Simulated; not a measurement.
This is a relaxation of cell and atoms with the program on wurtzite CaO; the level of theory is PBEsol. The start is a rough guess from atomic radii.

```yaml
crystal:
  lattice:
    - [3.5932381533, 0.0, 0.0]
    - [-1.7966190767, 3.1118355226, 0.0]
    - [0.0, 0.0, 5.8677579044]
  atoms:
    - { symbol: Ca, position: [0.3333333333, 0.6666666667, 0.0] }
    - { symbol: Ca, position: [0.6666666667, 0.3333333333, 0.5] }
    - { symbol: O, position: [0.3333333333, 0.6666666667, 0.375] }
    - { symbol: O, position: [0.6666666667, 0.3333333333, 0.875] }
kpoints:
  mp_grid: { grid: [6, 6, 4] }
hamiltonian:
  xc: pbesol
scf:
  occupations: { method: fermi_dirac, width: 0.03 }
relax:
  f_tol: 0.01
  cell: {}
  max_steps: 120
```

The trajectory has 15 recorded frames, each with fractional positions and then forces in eV/Å along x, y and z. The last, and any step after a large change of cell, is solved on a basis re-selected at its cell; pressure is positive in compression.

Step 1: energy 0.0 meV/atom from step 1, largest force component 0.155 eV/Å, pressure +5.00 GPa; a = 3.593 Å, b = 3.593 Å, c = 5.868 Å, α = 90.00°, β = 90.00°, γ = 120.00°
```
Ca 0.3333 0.6667 0.0000     0.000   0.000  -0.155
Ca 0.6667 0.3333 0.5000     0.000   0.000  -0.155
O  0.3333 0.6667 0.3750     0.000   0.000   0.155
O  0.6667 0.3333 0.8750     0.000   0.000   0.155
```

Step 2: energy -20.4 meV/atom from step 1, largest force component 0.136 eV/Å, pressure +0.19 GPa; a = 3.698 Å, b = 3.698 Å, c = 5.803 Å, α = 90.00°, β = 90.00°, γ = 120.00°
```
Ca 0.3333 0.6667 0.9953     0.000   0.000  -0.136
Ca 0.6667 0.3333 0.4953     0.000   0.000  -0.136
O  0.3333 0.6667 0.3797     0.000   0.000   0.136
O  0.6667 0.3333 0.8797     0.000   0.000   0.136
```

Step 3: energy -27.8 meV/atom from step 1, largest force component 0.117 eV/Å, pressure -0.53 GPa; a = 3.760 Å, b = 3.760 Å, c = 5.613 Å, α = 90.00°, β = 90.00°, γ = 120.00°
```
Ca 0.3333 0.6667 0.9881     0.000   0.000  -0.117
Ca 0.6667 0.3333 0.4881     0.000   0.000  -0.117
O  0.3333 0.6667 0.3869     0.000   0.000   0.117
O  0.6667 0.3333 0.8869     0.000   0.000   0.117
```

Step 4: energy -39.3 meV/atom from step 1, largest force component 0.208 eV/Å, pressure -0.66 GPa; a = 3.824 Å, b = 3.824 Å, c = 5.328 Å, α = 90.00°, β = 90.00°, γ = 120.00°
```
Ca 0.3333 0.6667 0.9773     0.000   0.000  -0.208
Ca 0.6667 0.3333 0.4773     0.000   0.000  -0.208
O  0.3333 0.6667 0.3977     0.000   0.000   0.208
O  0.6667 0.3333 0.8977     0.000   0.000   0.208
```

Step 5: energy -60.0 meV/atom from step 1, largest force component 0.384 eV/Å, pressure -0.69 GPa; a = 3.883 Å, b = 3.883 Å, c = 5.042 Å, α = 90.00°, β = 90.00°, γ = 120.00°
```
Ca 0.3333 0.6667 0.9655     0.000   0.000  -0.384
Ca 0.6667 0.3333 0.4655     0.000   0.000  -0.384
O  0.3333 0.6667 0.4095     0.000   0.000   0.384
O  0.6667 0.3333 0.9095     0.000   0.000   0.384
```

Task: Estimate where the relaxation ends.

Result:
Step 6: energy -91.1 meV/atom from step 1, largest force component 0.338 eV/Å, pressure +0.27 GPa; a = 3.933 Å, b = 3.933 Å, c = 4.755 Å, α = 90.00°, β = 90.00°, γ = 120.00°
```
Ca 0.3333 0.6667 0.9485     0.000   0.000  -0.338
Ca 0.6667 0.3333 0.4485     0.000   0.000  -0.338
O  0.3333 0.6667 0.4265     0.000   0.000   0.338
O  0.6667 0.3333 0.9265     0.000   0.000   0.338
```

Step 7 (rejected): energy -40.0 meV/atom from step 1, largest force component 1.170 eV/Å, pressure +5.39 GPa; a = 3.916 Å, b = 3.916 Å, c = 4.659 Å, α = 90.00°, β = 90.00°, γ = 120.00°
```
Ca 0.3333 0.6667 0.9149     0.000   0.000   1.170
Ca 0.6667 0.3333 0.4149     0.000   0.000   1.170
O  0.3333 0.6667 0.4601     0.000   0.000  -1.170
O  0.6667 0.3333 0.9601     0.000   0.000  -1.170
```

Step 8: energy -99.7 meV/atom from step 1, largest force component 0.008 eV/Å, pressure +0.14 GPa; a = 3.924 Å, b = 3.924 Å, c = 4.765 Å, α = 90.00°, β = 90.00°, γ = 120.00°
```
Ca 0.3333 0.6667 0.9378     0.000   0.000  -0.008
Ca 0.6667 0.3333 0.4378     0.000   0.000  -0.008
O  0.3333 0.6667 0.4372     0.000   0.000   0.008
O  0.6667 0.3333 0.9372     0.000   0.000   0.008
```

Step 9: energy -99.7 meV/atom from step 1, largest force component 0.000 eV/Å, pressure 0.00 GPa; a = 3.927 Å, b = 3.927 Å, c = 4.765 Å, α = 90.00°, β = 90.00°, γ = 120.00°
```
Ca 0.3333 0.6667 0.9375     0.000   0.000   0.000
Ca 0.6667 0.3333 0.4375     0.000   0.000   0.000
O  0.3333 0.6667 0.4375     0.000   0.000   0.000
O  0.6667 0.3333 0.9375     0.000   0.000   0.000
```

Step 10: energy -111.7 meV/atom from step 1, largest force component 0.000 eV/Å, pressure +0.91 GPa; a = 3.927 Å, b = 3.927 Å, c = 4.765 Å, α = 90.00°, β = 90.00°, γ = 120.00°
```
Ca 0.3333 0.6667 0.9375     0.000   0.000   0.000
Ca 0.6667 0.3333 0.4375     0.000   0.000   0.000
O  0.3333 0.6667 0.4375     0.000   0.000   0.000
O  0.6667 0.3333 0.9375     0.000   0.000   0.000
```

Step 11: energy -112.4 meV/atom from step 1, largest force component 0.000 eV/Å, pressure +0.14 GPa; a = 3.951 Å, b = 3.951 Å, c = 4.746 Å, α = 90.00°, β = 90.00°, γ = 120.00°
```
Ca 0.3333 0.6667 0.9375     0.000   0.000   0.000
Ca 0.6667 0.3333 0.4375     0.000   0.000   0.000
O  0.3333 0.6667 0.4375     0.000   0.000   0.000
O  0.6667 0.3333 0.9375     0.000   0.000   0.000
```

Step 12: energy -112.4 meV/atom from step 1, largest force component 0.000 eV/Å, pressure 0.00 GPa; a = 3.955 Å, b = 3.955 Å, c = 4.744 Å, α = 90.00°, β = 90.00°, γ = 120.00°
```
Ca 0.3333 0.6667 0.9375     0.000   0.000   0.000
Ca 0.6667 0.3333 0.4375     0.000   0.000   0.000
O  0.3333 0.6667 0.4375     0.000   0.000   0.000
O  0.6667 0.3333 0.9375     0.000   0.000   0.000
```

Step 13: energy -112.8 meV/atom from step 1, largest force component 0.000 eV/Å, pressure +0.05 GPa; a = 3.955 Å, b = 3.955 Å, c = 4.744 Å, α = 90.00°, β = 90.00°, γ = 120.00°
```
Ca 0.3333 0.6667 0.9375     0.000   0.000   0.000
Ca 0.6667 0.3333 0.4375     0.000   0.000   0.000
O  0.3333 0.6667 0.4375     0.000   0.000   0.000
O  0.6667 0.3333 0.9375     0.000   0.000   0.000
```

Step 14: energy -112.8 meV/atom from step 1, largest force component 0.000 eV/Å, pressure 0.00 GPa; a = 3.956 Å, b = 3.956 Å, c = 4.743 Å, α = 90.00°, β = 90.00°, γ = 120.00°
```
Ca 0.3333 0.6667 0.9375     0.000   0.000   0.000
Ca 0.6667 0.3333 0.4375     0.000   0.000   0.000
O  0.3333 0.6667 0.4375     0.000   0.000   0.000
O  0.6667 0.3333 0.9375     0.000   0.000   0.000
```

Step 15: energy -112.8 meV/atom from step 1, largest force component 0.000 eV/Å, pressure 0.00 GPa; a = 3.956 Å, b = 3.956 Å, c = 4.743 Å, α = 90.00°, β = 90.00°, γ = 120.00°
```
Ca 0.3333 0.6667 0.9375     0.000   0.000   0.000
Ca 0.6667 0.3333 0.4375     0.000   0.000   0.000
O  0.3333 0.6667 0.4375     0.000   0.000   0.000
O  0.6667 0.3333 0.9375     0.000   0.000   0.000
```

In 12 steps the volume changed by -2.0 %; between the first SCF and the last, each on a basis chosen for its cell, the energy fell by 113 meV an atom. At the end: space group P6_3/mmc (No. 194), hexagonal; a = 3.956 Å, c = 4.743 Å in the conventional setting, 16.07 Å³ an atom. Ca is surrounded by 5 O at 2.28–2.37 Å; O is surrounded by 5 Ca at 2.28–2.37 Å. The cell started from the wurtzite prototype, but the relaxation took it to the higher symmetry P6_3/mmc (No. 194), so the name no longer describes it.

Command: `dft run input.yaml --threads 2 --pin off --max-ram 29491MiB --backend cpu --events-out ev --progress --plain --runs-dir out`.

Task: It took 11 s on 2 threads of AMD EPYC 7R13 Processor (Zen 3) (shared host). What peak of host memory did it reach?

Result: About 0.48 GiB.

(Calculated; spin-unpolarised; the phase may be known or hypothetical.)
